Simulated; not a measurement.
**TiS: reading a single point**

```
Ti S
1.0
     1.66709    2.88748    0.00000
    -3.33419    5.77497    0.00000
     0.00000    0.00000    5.77493
Ti S
4 4
Direct
  0.00000 0.00000 0.00000
  0.00000 0.50000 0.00000
  0.00000 0.00000 0.50000
  0.00000 0.50000 0.50000
  0.33330 0.16670 0.25000
  0.33330 0.66670 0.25000
  0.66660 0.33335 0.75000
  0.66660 0.83335 0.75000
```

The numbers come from plane-wave PAW DFT: r2SCAN, collinear spin, 500 eV, 6×3×3 Γ-centred k points, cold occupations (width 0.0282 eV). Nothing was relaxed.

No atom carries over 0.3 μB, and the net moment is 0.28 μB a cell; the state need not be the lowest.

Task: What does the stress say?

Result: The pressure is 14.7 GPa (compression positive), so with the atoms held at these fractions the cell would first expand. The principal stresses 10.2, 10.2, 23.9 GPa differ, so its shape would change too.

Task: Metal or insulator?

Result: It is a metal, with about 6.4 states/eV a cell as the mean within 0.25 eV of the Fermi level, mostly Ti d (89 %).

Task: Are the atoms at rest?

Result: Nearly at rest: the largest force is 0.002 eV/Å.

Task: Which element gives electrons and which takes them?

Result: Bader charges in e: Ti +1.47, S -1.47. In the mean Ti gives up most and S takes most.

Task: What do density and ELF say about some of the short contacts?

Result: Ti–S at 2.41 Å: least valence density 0.41 e/Å³ and ELF 0.15 there. These are pseudo-fields; inside the PAW spheres they differ from the all-electron ones.

Origin: a known structure type with other elements, at an estimated volume, so it need not be a known compound. Caveats: the k mesh is coarse if the cell is a metal.

Time and hardware: the run behind this (8 atoms in its input) took 4.5 min of wall time on one thread (processor not recorded). The program was a development build.
